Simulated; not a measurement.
Theory: DFT PBE, scalar-relativistic, plane waves, PAW. All cells share a 420 eV cutoff and Γ-centred k meshes spaced about 0.3 Å⁻¹ or finer (0.25 for metals, 2π included). No spin polarisation.

Structures of GaSb3, relaxed with PBE:

A. Space group Im-3m (No. 229), cubic, a = 6.039 Å. Around Ga lie 6 Sb at 3.02 Å; Sb is surrounded by 2 Ga at 3.02 Å and 4 Sb at 3.02 Å.

B. Space group P3m1 (No. 156), trigonal, a = 4.397 Å, c = 14.816 Å. Around Ga on its first site lie 4 Sb at 2.72–2.73 Å; Ga on its second site is surrounded by 4 Sb at 2.68–2.74 Å; around Sb on its first site lie 3 Ga at 2.72 Å and 3 Sb at 3.43 Å; Sb on its second site has 4 Ga at 2.68–2.73 Å; 4 more sites not described.

C. Space group P3m1 (No. 156), trigonal, a = 4.394 Å, c = 7.495 Å. Ga has 4 Sb at 2.70–2.75 Å; around Sb on its first site lie 3 Ga at 2.70 Å and 3 Sb at 3.44 Å; around Sb on its second site lie 1 Ga at 2.75 Å and 3 Sb at 2.94 Å; around Sb on its third site lie 3 Sb at 2.94 Å and 3 Sb at 3.44 Å.

With PBE the energies per atom relative to A are: B −89 meV, C −64 meV.

Task: What do the differences become with r2SCAN (500 eV) at these PBE geometries?

Result: The order stays B < C < A.

```json
{"cell": "A", "group": "Im-3m", "coarse PBE screen (meV/atom, to 10)": "0", "PBE, fine mesh (meV/atom)": "0", "r2SCAN at the PBE cell (meV/atom)": "0", "r2SCAN pressure (GPa)": "-1.5", "gap PBE (eV)": "0.00", "gap r2SCAN (eV)": "0.00"}
{"cell": "B", "group": "P3m1", "coarse PBE screen (meV/atom, to 10)": "-60", "PBE, fine mesh (meV/atom)": "-89", "r2SCAN at the PBE cell (meV/atom)": "-127", "r2SCAN pressure (GPa)": "-1.4", "gap PBE (eV)": "0.00", "gap r2SCAN (eV)": "0.09"}
{"cell": "C", "group": "P3m1", "coarse PBE screen (meV/atom, to 10)": "-30", "PBE, fine mesh (meV/atom)": "-64", "r2SCAN at the PBE cell (meV/atom)": "-100", "r2SCAN pressure (GPa)": "-1.4", "gap PBE (eV)": "0.00", "gap r2SCAN (eV)": "0.00"}
```

Energies count from A, gaps are read on the mesh, and pressure is positive in compression.

For metals, differences of a few meV/atom aren't resolved. These runs have no spin–orbit coupling, which can matter for Sb. The zero gap of P3m1 at 31.0 Å³/atom may come from the functional, which often closes small gaps, or the cell may be a true semimetal. With atoms moved at random, A ended within 5 meV/atom of its own energy, in a cell of lower symmetry. With atoms moved at random, B and C came back.

Wall-clock times, where recorded: r2SCAN single point (3 runs, 4 to 8 atoms), 7.5 to 62 s each on one thread; PBE cell relaxation (3 runs, 4 to 8 atoms), 14 s to 3.3 min each on one thread; PBE phonon run, 24 min on 3 threads. They ran on Intel Xeon 6975P-C (Granite Rapids). Launch command of the longest: `dft run input.yaml --threads 3 --pin off --max-ram 7680MiB --backend cpu --events-out ev --progress --plain --runs-dir out`. The times give a sense of scale, and aren't a controlled comparison. The hosts were shared, and the program was a development build.
